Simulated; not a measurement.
input.yaml

```yaml
crystal:
  lattice:
    - [3.6592312159, 0.0, 0.0]
    - [-1.8296156079, 3.1689871913, 0.0]
    - [0.0, 0.0, 5.7077605822]
  atoms:
    - { symbol: Tl, position: [0.3333333333, 0.6666666667, 0.25] }
    - { symbol: Tl, position: [0.6666666667, 0.3333333333, 0.75] }
hamiltonian:
  xc: revpbe0
  pseudopotentials:
    kind: paw
    paw:
      Tl: "pseudopotentials/Tl.paw"
basis:
  ecutwfc: 420
  fft_grid_basis: typed
kpoints:
  mp_grid: { grid: [5, 5, 3], shift: [0, 0, 0] }
magnetization:
  spin_polarized: false
scf:
  occupations: { method: fermi_dirac, width: 0.1 }
```

and its output:

```
Engine: dft, aarch64-unknown-linux-gnu
Pseudopotentials: kind: paw
Pseudopotential: Tl, paw, valence charge 13, recommended cutoff 420 eV (normal) 
Functional definition: revPBE0
  parameter a = 0.25
  parameter kappa = 1.245
  parameter beta = 0.06672455060314922
  exchange = (1 - a)*pbe_x(kappa = kappa, mu = beta*pi^2/3) + a*exact_x
  correlation = pbe_c(beta = beta)
Crystal: 2 atoms, lattice volume = 66.188 Å³
Basis set: ecut = 420 eV, 1279 PW (Γ)
Bands: 17, of which v1, the nominal top of the filled ones, is band 13 counted from 1 (12 counted from 0)
Symmetry: 24 space group operations
Space group: P63/mmc (ITA 194), of the structure as read, at distance tolerance 4.0e-5 Å
k-points: 10 of 75
Non-local potential: Tl, projectors of the file, l = 0: 2, l = 1: 2, l = 2: 2, l = 3: 1
PAW form: soft (Blöchl's): semilocal exchange-correlation on the pseudo side does not see the compensation charge
PAW frozen core: Tl, regenerated for the run's functional, and the local potential with it (the file was generated under x = pbe(κ = 0.804, μ = 0.2195149727645171), c = pbe(β = 0.06672455060314922))
PAW one-centre angular grid: Tl, 590 points (default); XC on 64 Gauss nodes
Initial density: superposition of atomic densities (neutral atoms: chi_scale 0, normalization atom), corrected by the library's trained network
Initial wavefunctions: pseudopotential atomic-orbital guess
Functional: x = revpbe(κ = 1.245, μ = 0.2195149727645171), c = pbe(β = 0.06672455060314922), warm-up for x = 0.75 revpbe(κ = 1.245, μ = 0.2195149727645171) + 0.25 exact, c = pbe(β = 0.06672455060314922)
SCF iter   1: F=—  HF=-22909.614571 eV  |F-HF|=—  |Δ(HF+E_count)|=         —  Δρ=2.32e-3  dr2=4.41e-3  ethr=1.77e-3  ⟨swp⟩=7.3  Hψ=722  notcnv=0
SCF iter   2: F=—  HF=-22909.613567 eV  |F-HF|=—  |Δ(HF+E_count)|=   1.00e-3  Δρ=1.13e-3  dr2=1.29e-3  ethr=1.70e-5  ⟨swp⟩=3.1  Hψ=388  notcnv=0
SCF iter   3: F=—  HF=-22909.613320 eV  |F-HF|=—  |Δ(HF+E_count)|=   2.48e-4  Δρ=3.78e-4  dr2=1.37e-4  ethr=4.95e-6  ⟨swp⟩=3.0  Hψ=410  notcnv=0
iter 4 solved again at ethr=2.16e-8 eV; its pass at ethr=5.28e-7 eV (dr2=5.62e-6 eV) is discarded
SCF iter   4: F=—  HF=-22909.613334 eV  |F-HF|=—  |Δ(HF+E_count)|=   1.47e-5  Δρ=9.27e-5  dr2=5.58e-6  ethr=2.16e-8  ⟨swp⟩=3.2  Hψ=671  notcnv=0
SCF iter   5: F=—  HF=-22909.613336 eV  |F-HF|=—  |Δ(HF+E_count)|=   1.96e-6  Δρ=2.47e-5  dr2=4.55e-7  ethr=2.15e-8  ⟨swp⟩=3.7  Hψ=448  notcnv=0
SCF iter   6: F=—  HF=-22909.613337 eV  |F-HF|=—  |Δ(HF+E_count)|=   2.63e-7  Δρ=4.68e-6  dr2=2.09e-8  ethr=1.75e-9  ⟨swp⟩=3.6  Hψ=445  notcnv=0
SCF iter   7: F=—  HF=-22909.613337 eV  |F-HF|=—  |Δ(HF+E_count)|=   2.18e-8  Δρ=1.40e-6  dr2=2.39e-9  ethr=8.03e-11  ⟨swp⟩=3.2  Hψ=343  notcnv=0
SCF iter   8: F=-22909.613337 eV  HF=-22909.613337 eV  |F-HF|=6.18e-11  |Δ(HF+E_count)|=  9.35e-10  Δρ=3.78e-7  dr2=1.40e-10  ethr=9.21e-12  ⟨swp⟩=3.6  Hψ=351  notcnv=0
SCF 1 converged in 8 iterations: F = -22909.613337 eV  dr2 = 1.40e-10
Initial density: handed on by an earlier stage of this run
Initial wavefunctions: those handed on with the density
Functional: x = 0.75 revpbe(κ = 1.245, μ = 0.2195149727645171) + 0.25 exact, c = pbe(β = 0.06672455060314922)
Frozen-core exchange: fock
iter 1 solved again at ethr=3.10e-5 eV; its pass at ethr=1.00e-1 eV (dr2=8.05e-3 eV) is discarded
SCF iter   1: F=—  HF=-22905.167967 eV  |F-HF|=—  |Δ(HF+E_count)|=         —  Δρ=4.39e-3  dr2=1.39e-2  ethr=3.10e-5  ⟨swp⟩=5.0  Hψ=900  notcnv=0
SCF iter   2: F=—  HF=-22905.165450 eV  |F-HF|=—  |Δ(HF+E_count)|=   2.52e-3  Δρ=1.07e-3  dr2=4.56e-3  ethr=3.10e-5  ⟨swp⟩=3.0  Hψ=418  notcnv=0
SCF iter   3: F=—  HF=-22905.179610 eV  |F-HF|=—  |Δ(HF+E_count)|=   1.42e-2  Δρ=1.09e-3  dr2=9.25e-4  ethr=1.79e-6  ⟨swp⟩=4.4  Hψ=468  notcnv=0
SCF iter   4: F=—  HF=-22905.179694 eV  |F-HF|=—  |Δ(HF+E_count)|=   8.33e-5  Δρ=3.07e-4  dr2=4.72e-4  ethr=1.79e-6  ⟨swp⟩=2.3  Hψ=306  notcnv=0
SCF iter   5: F=—  HF=-22905.181327 eV  |F-HF|=—  |Δ(HF+E_count)|=   1.63e-3  Δρ=1.32e-4  dr2=2.82e-5  ethr=1.59e-7  ⟨swp⟩=4.1  Hψ=530  notcnv=0
SCF iter   6: F=-22905.181327 eV  HF=-22905.181327 eV  |F-HF|=1.52e-8  |Δ(HF+E_count)|=   3.41e-8  Δρ=1.21e-5  dr2=1.96e-5  ethr=3.31e-8  ⟨swp⟩=2.0  Hψ=323  notcnv=0
SCF 2 stopped early in 6 iterations: F = -22905.181327 eV  dr2 = 1.96e-5
hybrid outer 1: dexx = +1.988e-2 eV, tail = 4.72e-5 eV
Frozen-core exchange: fock
SCF iter   1: F=—  HF=-22905.181224 eV  |F-HF|=—  |Δ(HF+E_count)|=         —  Δρ=3.38e-5  dr2=5.31e-6  ethr=9.07e-7  ⟨swp⟩=4.7  Hψ=398  notcnv=0
SCF iter   2: F=—  HF=-22905.181224 eV  |F-HF|=—  |Δ(HF+E_count)|=   6.76e-8  Δρ=1.71e-5  dr2=4.58e-6  ethr=3.05e-9  ⟨swp⟩=4.0  Hψ=466  notcnv=0
SCF iter   3: F=—  HF=-22905.181281 eV  |F-HF|=—  |Δ(HF+E_count)|=   5.71e-5  Δρ=1.35e-5  dr2=1.32e-7  ethr=3.96e-10  ⟨swp⟩=4.7  Hψ=583  notcnv=0
SCF iter   4: F=-22905.181281 eV  HF=-22905.181281 eV  |F-HF|=8.57e-9  |Δ(HF+E_count)|=   6.47e-9  Δρ=4.17e-6  dr2=7.51e-8  ethr=2.49e-10  ⟨swp⟩=2.0  Hψ=307  notcnv=0
SCF 3 converged in 4 iterations: F = -22905.181281 eV  dr2 = 7.51e-8
hybrid outer 2: dexx = +4.689e-6 eV, tail = 1.56e-7 eV, Δε = 1.37e-2 eV (about 8.72e-4 eV left of the loop's levels)
hybrid SCF converged: 2 outer / 10 inner (+8 warm-up), last move |dexx| = 4.69e-6 eV, tail = 1.56e-7 eV
Stability not checked: this state was not tested for a lower state beside it, because the functional holds exact exchange (a hybrid, or Hartree-Fock), whose exchange loop this test does not read (fock_operator; see scf.lower_state_search)
Free energy (F): -22905.181281 eV
Frozen-core exchange: fock
Harris-Foulkes:  -22905.181281 eV  (|F-HF|=8.57e-9)
Internal energy: -22905.161709 eV  (E = F + TS)
E sigma→0 (E₀):  -22905.171495 eV
Entropy (-TS):   -0.019572 eV (-9.786 meV/atom)
Fermi energy:    8.675862 eV
--- Per-component energies (eV) ---
  E_band       = -79.840945
  E_kinetic    = 667.958258
  E_local      = -1922.152745  (includes V_loc(G=0)·N_el)
  E_nonlocal   = 631.971806
  E_hartree    = 712.205755
  E_xc         = -354.398004
  E_vxc        = -217.820617  (∫ρ·V_xc dr)
  E_exx        = -66.013163  (= α·E_x^exact, valence–valence)
  E_paw        = -20387.414911  (= ΣΔE_a)
  E_vpaw       = -532.187341  (= ΣTr[D̂ρ^β])
  E_aug_tail   = 0.000069  (compensation charges beyond the density's cutoff)
  E_ewald      = -2188.510741
  E_core_change = 1.191966  (= ΣΔE_core)
  E_smearing   = -0.019572  (= −TS)
  E_closure    = -0.000000  (closes the sum)
  Σ components = -22905.181281   (vs F -22905.181281, Δ=0.00e0)
--- Band table (eV; the first three rows and the last of 10) ---
  k-point 0: bands = ["-5.2997", "-5.1625", "-5.1481", "-5.1481", "-5.1107", "-5.1107", "-5.1066", "-5.1066", "-4.8416", "-4.8416", "-2.1966", "2.6731", "5.6715", "16.3650", "16.3650"]
  k-point 1: bands = ["-5.2541", "-5.1945", "-5.1945", "-5.1814", "-5.1555", "-5.1555", "-4.9841", "-4.9841", "-4.8715", "-4.8715", "-1.5599", "0.3584", "9.7591", "15.2458", "16.8275"]
  k-point 2: bands = ["-5.2948", "-5.1839", "-5.1654", "-5.1522", "-5.1121", "-5.0446", "-5.0429", "-5.0114", "-4.9203", "-4.8221", "-1.4548", "3.1530", "6.5728", "11.7913", "14.5189"]
  k-point 9: bands = ["-5.3103", "-5.2712", "-5.1911", "-5.1663", "-5.1092", "-4.9488", "-4.9339", "-4.9199", "-4.8488", "-4.8123", "2.6562", "3.3374", "6.6135", "7.5870", "9.9594"]
  guard bands above this table: 2 of the run's 17 bands. The solve was not asked for them (output.publish_guard_bands: true or output.eigenvalues: true publishes all)
```

The run behind this (2 atoms in its input) took 7.9 s (wall time) on 4 threads (processor not recorded). The program was a development build.
